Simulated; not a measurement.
# CoGe2: stable or not

It was reached by relaxing an invented guess, and it needn't be the stable form of this composition.

Computed with DFT PBE, scalar-relativistic, plane waves, PAW. The final run on the 3-atom cell used 420 eV, a Γ-centred 18×18×8 mesh, 0.10 eV smearing and collinear spin.

```xyz
3
Lattice="3.0256 0.0000 0.0000 -1.5128 2.6202 0.0000 0.0000 0.0000 5.6093" Properties=species:S:1:pos:R:3 pbc="T T T"
Co    0.0000    0.0000    0.0000
Ge    1.5128    0.8734    3.9341
Ge    0.0000    1.7468    1.6752
```

Formation energies are uncorrected and refer to the elements' standard structures at the same level.

Question: These tests were run: energy against the elements; phonons at Γ. What do they show?

Answer:

```tsv
test	result
energy against the elements	+0.05 eV/atom
phonons at Γ	lowest optical mode 102 cm⁻¹
```

It fails one test: energy against the elements. It may still be a metastable minimum.

The run for the phonons used an 18×18×8 k mesh and Fermi–Dirac smearing of 0.15 eV.

Wall time of the runs, where recorded: PBE single point (2 runs, 3 atoms), 1 to 2.7 s each; PBE cell relaxation (3 atoms), 83 s; PBE phonon run, 5.3 min. They ran on one thread of AMD EPYC 9R45 (Zen 5). Each time covers all that its run computed. The hosts were shared, and the program was a development build.
